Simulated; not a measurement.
All numbers below come from an electronic-structure code, DFT PBE, scalar-relativistic, plane waves, PAW. All cells share a 420 eV cutoff and Γ-centred k meshes spaced at most about 0.3 Å⁻¹ (about 0.25 or finer for metals, 2π included). No spin polarisation.

The zero of energy is the elements' standard structures at the same level (N₂ as a molecule); no fitted shifts are applied.

These are static total energies at zero pressure. Only the structures computed here compete, so a lower one can exist. Spin–orbit coupling, which can matter for Ta, is left out.

A search for Ta₃N gave 8 distinct relaxed structures, 1 of them from databases. Coordination counts Ta atoms around N (those within 1.25 times the shortest such distance or 1.15 times the sum of covalent radii). Cells relaxed within their symmetry can be saddle points.

Task: Which structure of Ta₃N came out lowest?

Result: The one with space group R-3m (No. 166), reached from: random cell. It has a = 3.079 Å, c = 21.925 Å, 15.0 Å³/atom, no gap on the mesh. Ta on a site of symmetry 3m is surrounded by 3 N at 2.18 Å and 12 Ta at 2.98–3.09 Å; around Ta on a site of symmetry -3m lie 12 Ta at 2.98–3.08 Å; N is surrounded by 6 Ta at 2.18 Å. Its energy over the elements is −0.57 eV/atom. Whether it is stable depends on the other phases of the system, which aren't compared here. It is an invented cell; the lowest one relaxed from a database has space group P-3m1 (No. 164) and lies 113 meV/atom higher.

Space group R-3m:H (No. 166). a = 3.079 Å, b = 3.079 Å, c = 21.925 Å, α = 90.00°, β = 90.00°, γ = 120.00°
```json
{"atom": "Ta", "site": "6c", "symmetry": "3m", "x": "0.0000", "y": "0.0000", "z": "0.7242"}
{"atom": "Ta", "site": "3b", "symmetry": "-3m", "x": "0.6667", "y": "0.3333", "z": "0.8333"}
{"atom": "N", "site": "3a", "symmetry": "-3m", "x": "0.0000", "y": "0.0000", "z": "0.0000"}
```

Task: How much higher is the P4/mmm structure with 18.0 Å³/atom and coordination N 4 (reached from: random cell)?

Result: 1.07 eV/atom. It has no gap on its mesh.

Task: How much higher is the P-6m2 structure with 19.5 Å³/atom and coordination N 6 (reached from: random cell)?

Result: 1.17 eV/atom. It has no gap on its mesh.

Some candidate types were left out of the draw beforehand, so a known form may be missing.
